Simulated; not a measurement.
## ZrPd2Se5: competing structures

Method: DFT PBE, scalar-relativistic, plane waves, PAW. All cells share a 420 eV cutoff and Γ-centred k meshes spaced at most about 0.3 Å⁻¹ (about 0.25 or finer for metals, 2π included). No spin polarisation.

Energies over the elements count from the elements' standard structures at the same level, with no fitted energy shifts.

These are static total energies at zero pressure. Only the structures computed here compete, so a lower one can exist. Weakly bound directions are ill-defined at this level, which has no dispersion term (P-3m1, Pmmn, Cmcm at 24.2 Å³/atom), and this can change margins and order among such cells. The reference form of Se is held partly by dispersion forces, which this level lacks.

Invented guesses were relaxed alike, and ends that match in structure were merged. ΔE counts from the first row. Coordination counts Se atoms around Pd and Zr (those within 1.25 times the shortest such distance or 1.15 times the sum of covalent radii, 1.27 where that leaves under three; a plus sign parts nearer from farther groups). The ends were matched against large subsets of the Crystallography Open Database and the Materials Project, so a missing match doesn't prove that a structure is unreported.

```json
{"#": "1", "reached from": "a cell proposed by chemical analogy", "type and space group": "P-3m1 (No. 164)", "atoms": "8", "Å³/atom": "24.2", "coordination": "Zr 6, Pd 3+3", "ΔE (meV/atom)": "0", "gap on mesh (eV)": "0.00", "in databases": "no match"}
{"#": "2", "reached from": "a cell proposed by chemical analogy", "type and space group": "Pmmn (No. 59)", "atoms": "16", "Å³/atom": "24.6", "coordination": "Zr 6, Pd 5", "ΔE (meV/atom)": "23", "gap on mesh (eV)": "0.00", "in databases": "no match"}
{"#": "3", "reached from": "a cell proposed by chemical analogy", "type and space group": "Cmcm (No. 63)", "atoms": "16", "Å³/atom": "24.2", "coordination": "Zr 4, Pd 6", "ΔE (meV/atom)": "55", "gap on mesh (eV)": "0.00", "in databases": "no match"}
{"#": "4", "reached from": "a cell proposed by chemical analogy", "type and space group": "Cmcm (No. 63)", "atoms": "16", "Å³/atom": "25.2", "coordination": "Zr 6, Pd 6", "ΔE (meV/atom)": "85", "gap on mesh (eV)": "0.00", "in databases": "no match"}
```

The lowest: Space group P-3m1 (No. 164), trigonal, a = 3.765 Å, c = 15.749 Å. Zr is surrounded by 6 Se at 2.70 Å; around Pd lie 3 Se at 2.49 Å and 3 Se at 2.72 Å; Se on a site of symmetry 3m has 3 Pd at 2.49 Å; Se on a site of symmetry -3m has 6 Pd at 2.72 Å; Se on a second site of symmetry 3m has 3 Zr at 2.70 Å. Its energy over the elements is −0.62 eV/atom. A negative formation energy is needed for stability but isn't enough: competing phases decide. An observed structure of this formula, if there is one, may be missing.

```
Zr Pd Se
1.0
     3.76503    0.00000    0.00000
    -1.88252    3.26061    0.00000
     0.00000    0.00000   15.74878
Zr Pd Se
1 2 5
Direct
  0.00000 0.00000 0.00000
  0.33333 0.66667 0.39595
  0.66667 0.33333 0.60405
  0.66667 0.33333 0.31881
  0.33333 0.66667 0.68119
  0.00000 0.00000 0.50000
  0.33333 0.66667 0.10160
  0.66667 0.33333 0.89840
```

The second: Space group Pmmn (No. 59), orthorhombic, a = 3.586 Å, b = 16.116 Å, c = 6.819 Å. Around Zr lie 6 Se at 2.71–2.76 Å and 4 Pd at 3.36 Å; Pd has 5 Se at 2.47–2.63 Å and 2 Zr at 3.36 Å; around Se on a site of symmetry m lie 1 Pd at 2.52 Å and 2 Zr at 2.71 Å; Se on a site of symmetry mm2 is surrounded by 2 Pd at 2.63 Å and 2 Zr at 2.76 Å; 1 more site not described. Counting Se atoms around Pd and Zr, the first has Zr 6, Pd 3+3 and the second has Zr 6, Pd 5. Cells relaxed within their symmetry can be saddle points.

```
CELL_PARAMETERS angstrom
3.58586 0.00000 0.00000
0.00000 16.11585 0.00000
0.00000 0.00000 6.81914
ATOMIC_POSITIONS crystal
Zr 0.00000 0.50000 0.23954
Zr 0.50000 0.00000 0.76046
Pd 0.50000 0.34407 0.43465
Pd 0.50000 0.65593 0.43465
Pd 0.00000 0.15593 0.56535
Pd 0.00000 0.84407 0.56535
Se 0.50000 0.39221 0.08341
Se 0.50000 0.60779 0.08341
Se 0.50000 0.50000 0.54656
Se 0.00000 0.69566 0.66648
Se 0.00000 0.30434 0.66648
Se 0.00000 0.10779 0.91659
Se 0.00000 0.89221 0.91659
Se 0.00000 0.00000 0.45344
Se 0.50000 0.19566 0.33352
Se 0.50000 0.80434 0.33352
```

Some structure types and database cells were kept out of the candidates from the start, so a known form may be missing.
